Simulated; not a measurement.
This guess for GaB5As6 is about to be relaxed.

```cif
data_structure
_symmetry_space_group_name_H-M 'P-4m2'
_symmetry_Int_Tables_number 115
_cell_length_a 3.6146
_cell_length_b 3.6146
_cell_length_c 15.3354
_cell_angle_alpha 90.000
_cell_angle_beta 90.000
_cell_angle_gamma 90.000
_cell_volume 200.36
loop_
_atom_site_label
_atom_site_type_symbol
_atom_site_symmetry_multiplicity
_atom_site_Wyckoff_symbol
_atom_site_fract_x
_atom_site_fract_y
_atom_site_fract_z
_atom_site_occupancy
Ga1 Ga 1 b 0.50000 0.50000 0.00000 1
B1 B 2 e 0.00000 0.00000 0.83333 1
B2 B 2 f 0.50000 0.50000 0.33333 1
B3 B 1 d 0.00000 0.00000 0.50000 1
As1 As 2 g 0.50000 0.00000 0.08333 1
As2 As 2 g 0.00000 0.50000 0.25000 1
As3 As 2 g 0.50000 0.00000 0.41667 1
```

Computed with DFT PBE, scalar-relativistic, plane waves, PAW. Cutoff 420 eV, Gaussian smearing, Γ-centred meshes. Cell and atoms relax first on a coarse mesh and then on a converged one. In between, the cell is made exact in the group found at 0.06 Å. The steps can't lower the symmetry of their start. No spin polarisation.

A guess keeps its type if space group and coordination stay and the shape of the cell changes little (axis ratios within about 15 %, angles within 6°); the volume may change.

Question: Does this structure survive the relaxation?

Answer: It keeps its type. The symmetry stays P-4m2 (No. 115). The volume per atom shrinks by 8.4 %, from 16.7 to 15.3 Å³. The shortest distance goes from 2.21 Å (B–As and Ga–As) to 2.10 Å (B–As). The ratio c/a of the conventional cell changes by a factor of 1.02. Counting neighbours within 15 % of an atom's shortest distance, the start has As 4, B 4, Ga 4 and the end As 4, B 4, Ga 4.

Energies over the elements count from the elements' standard structures at the same level, with no fitted energy shifts.

Question: At what energy does it end?

Answer: +0.016 eV/atom. The formation energy is too near zero to say whether this cell lies below the elements.

The last run used a 10×10×4 mesh (in the run's order of axes) for its 12-atom cell and Gaussian smearing of 0.02 eV. The reference form of As is held partly by dispersion forces, which this level lacks. Symmetry constrained the relaxation, so the result can be a saddle point.

Wall times with 12 atoms in the input, where recorded: PBE single point, 11 s; PBE cell relaxation (2 runs), 86 s to 6.1 min each. They ran on one thread of Arm Neoverse V2. Launch command: `dft run input.yaml --threads 1 --pin off --max-ram 2560MiB --backend cpu --events-out ev --progress --plain --runs-dir out`. Each time covers all that its run computed. The hosts were shared, and the program was a development build.
